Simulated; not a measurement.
# Relaxing RaPtSb (space group P-6m2, from a cell of BaSbPt)

Level of theory: DFT, PBE, scalar-relativistic, no spin polarisation; plane waves to 600 eV with PAW datasets, 8×8×6 k-mesh, Gaussian smearing of 0.05 eV. The datasets are the program's generated set soft_2.

The structure was built from a prototype; whether the compound forms in it isn't claimed.

The first cell:

```
CELL_PARAMETERS angstrom
5.04901 0.00000 0.00000
-2.52450 4.37257 0.00000
0.00000 0.00000 5.51147
ATOMIC_POSITIONS crystal
Ra 0.00000 0.00000 0.00000
Pt 0.33333 0.66667 0.50000
Sb 0.66667 0.33333 0.50000
```

The first steps of the search for zero pressure:

| run | level | k-mesh | kind | V (Å³/atom) | P (GPa) | gap on the mesh (eV) |
| --- | --- | --- | --- | --- | --- | --- |
| 1 | PBE | 4×4×4 | fixed cell | 40.56 | -7.8 | metal |
| 2 | PBE | 4×4×4 | shape and atoms relaxed, volume fixed | 40.56 | -7.4 | metal |

(1) At which volume does PBE reach zero pressure?

Answer:

(1) 31.84 Å³/atom, about 21.5 % under the start.

The steps that followed:

| run | level | k-mesh | kind | V (Å³/atom) | P (GPa) | E − E(final) (meV/atom) | gap on the mesh (eV) |
| --- | --- | --- | --- | --- | --- | --- | --- |
| 3 | PBE | 4×4×4 | shape and atoms relaxed, volume fixed | 38.56 | -6.5 | – | metal |
| 4 | PBE | 4×4×4 | shape and atoms relaxed, volume fixed | 36.63 | -5.3 | – | metal |
| 5 | PBE | 4×4×4 | shape and atoms relaxed, volume fixed | 34.80 | -3.7 | – | metal |
| 6 | PBE | 4×4×4 | shape and atoms relaxed, volume fixed | 33.06 | -1.6 | – | metal |
| 7 | PBE | 4×4×4 | shape and atoms relaxed, volume fixed | 32.04 | 0.2 | – | metal |
| 8 | PBE | 8×8×6 | shape and atoms relaxed, volume fixed | 32.04 | -0.4 | 0.2 | metal |
| 9 | PBE | 8×8×6 | shape and atoms relaxed, volume fixed | 31.91 | -0.1 | 0.0 | metal |
| 10 | PBE | 8×8×6 | shape and atoms relaxed, volume fixed | 31.84 | 0.0 | 0.0 | metal |

The final structure (symmetry read at 0.01 Å). It takes space group P-6m2 (No. 187, hexagonal). The conventional cell has a = 4.626 Å, b = 4.626 Å, c = 5.153 Å, α = 90.00°, β = 90.00°, γ = 120.00°. Around Ra (site symmetry -6m2) lie 6 Pt at 3.71 Å and 6 Sb at 3.71 Å. Pt (site symmetry -6m2) is surrounded by 3 Sb at 2.67 Å. Sb (site symmetry -6m2) has 3 Pt at 2.67 Å as nearest neighbours. (Neighbours are counted to 15 % beyond the shortest distance.)

| atom | site | symmetry | x | y | z |
| --- | --- | --- | --- | --- | --- |
| Ra | 1a | -6m2 | 0.0000 | 0.0000 | 0.0000 |
| Pt | 1d | -6m2 | 0.3333 | 0.6667 | 0.5000 |
| Sb | 1f | -6m2 | 0.6667 | 0.3333 | 0.5000 |

- At the final geometry the gap, band path included, is zero (metallic).
- The equation of state gives B0 = 53 GPa and B0′ = 4.2.
- Against the elements' standard states, run alike and uncorrected, the formation energy is -0.84 eV/atom.
- The runs in the table took roughly 4 core-minutes.

**Why it comes out so.**

With 53 valence electrons in the calculation's cell and no magnetic order, the bands, two electrons each, can't all be full or empty: band theory demands a metal. (Only strong correlation, outside this picture, could make a Mott insulator of it.)

No spin–orbit coupling, a notable omission for heavy elements. Spin polarisation wasn't tried.
